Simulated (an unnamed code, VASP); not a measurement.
One calculation of InP, two programs

```
CELL_PARAMETERS angstrom
4.21421 0.00000 0.00000
0.00000 5.95979 0.00000
0.00000 0.00000 4.21421
ATOMIC_POSITIONS crystal
In 0.00000 0.00000 0.00000
In 0.50000 0.50000 0.50000
P 0.00000 0.25000 0.50000
P 0.50000 0.75000 0.00000
```

The cell was built by a generator and isn't the measured one.

Alike in both runs: functional PBE; k mesh 8 × 6 × 8; occupations gaussian, width 0.02 eV; no spin polarisation.

The unnamed code relaxed the structure, and its values are those at the end. VASP's run is a single point on that final structure, the one shown.

```csv
,VASP,unnamed code
version,VASP 6.6.1,unnamed code
potentials or method,"VASP PAW PBE potentials, release 64 (In_d, P)","scalar-relativistic, plane waves, PAW"
plane-wave cutoff (eV),520,420
valence electrons in the cell,36,36
```

The unnamed code gave:

| Quantity | Value |
| --- | --- |
| gap on the k mesh at the Fermi level (eV) | 0.44 |
| least direct gap on the mesh (eV) | 0.44 |
| pressure (GPa) | 0.0 |

Q: Estimate VASP's values.

A: gap on the k mesh at the Fermi level (eV): 0.44; least direct gap on the mesh (eV): 0.44; pressure (GPa): -0.1.

The unnamed code warned: «stress_scf_threshold_loose».

Caveats: spin-orbit coupling is left out, which moves the levels of the heavy elements.

Time and hardware:

- unnamed code: 5.2 s of wall time on 4 threads of an Intel Xeon Platinum 8259CL (Skylake/Cascade Lake), started by `dft run input.yaml --threads 4 --pin off --max-ram 10240MiB --backend cpu --events-out ev --progress --plain --runs-dir out`.

Each time is that of a single run on a shared host, so it is rough. The unnamed code's time covers its whole relaxation. The unnamed code was a development build. These times show the scale of the cost.
